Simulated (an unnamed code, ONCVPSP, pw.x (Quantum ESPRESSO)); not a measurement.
## From atom to crystal: ONCV potential for copper

- Element: copper (Cu)
- Generator: ONCVPSP 4.0.1.1 (patched build)
- Type: optimised norm-conserving Vanderbilt (ONCV)
- Functional: PBE
- Relativity: scalar-relativistic
- Frozen core: [Ne] 3s2
- Valence charge: 17
- Reference configuration: 3p6 3d10 4s0.75 4p0.25
- Partial waves: 4s: rc 1.65 bohr, ncon 3, nbas 6, qcut 3.3 1/bohr, 2 projectors, debl 3.4 Ha; 3p+4p: rc 1.55 bohr, ncon 4, nbas 8, qcut 9.9 1/bohr, 2 projectors; 3d: rc 1.30 bohr, ncon 4, nbas 9, qcut 11 1/bohr, 2 projectors, debl 0.7 Ha
- Local potential: polynomial inside 1.15 bohr (lpopt 5, dvloc0 0 Ha)
- Core correction: Teter function, fcfact 3.75, rcfact 1.04

Crystal test: bcc Cu in pw.x 7.5, no spin, 16³ k-points, Fermi–Dirac smearing 0.01 Ry, cutoffs 140/560 Ry. The reference is all-electron LAPW (unnamed code) with the same functional, mesh and smearing; V0 and B0 come from Birch–Murnaghan fits to the pressures at five volumes. Errors are pseudo minus all-electron; Δ is the rms difference of the E(V) curves that follow from these fits, minima aligned, over ±6 % about the mean V0. Mesh and smearing are coarse, so the numbers serve the comparison and aren't converged zero-temperature values; the lattice is a test structure that the element need not adopt.

All-electron: a0 = 2.885 Å (V0 = 12.01 Å³/atom), B0 = 138.4 GPa.

Question: How far does the potential miss the all-electron equation of state?

Answer: mean pressure error (GPa): -97.86. The pressure does not cross zero within the volumes sampled, so no fit is given. This is a poor potential for the solid. Atomic configuration tests: 1 of 4 tests not solved or not reliable.

```
V (Å³/atom)  P all-electron (GPa)  P pseudo (GPa)
     11.418                  7.97          -40.01
     11.719                  3.63          -74.48
     12.019                 -0.10         -103.23
     12.319                 -3.30         -125.81
     12.620                 -6.04         -143.62
```

Question: At the middle volume, how do free energy and pressure move when the wave cutoff is lowered (ecutrho kept at four times it)?

Answer:

| cutoff (Ry) | shift of F (meV/atom) | shift of P (GPa) |
| --- | --- | --- |
| 63 | +36356.2 | -1564.60 |
| 84 | +5045.8 | -419.73 |
| 112 | +49.9 | -13.03 |

The run at the middle volume (145 k-points, 9 iterations) took about 2.1 min on one core of a shared host (Neoverse-N1, 64 threads, 124 GiB, load 59).
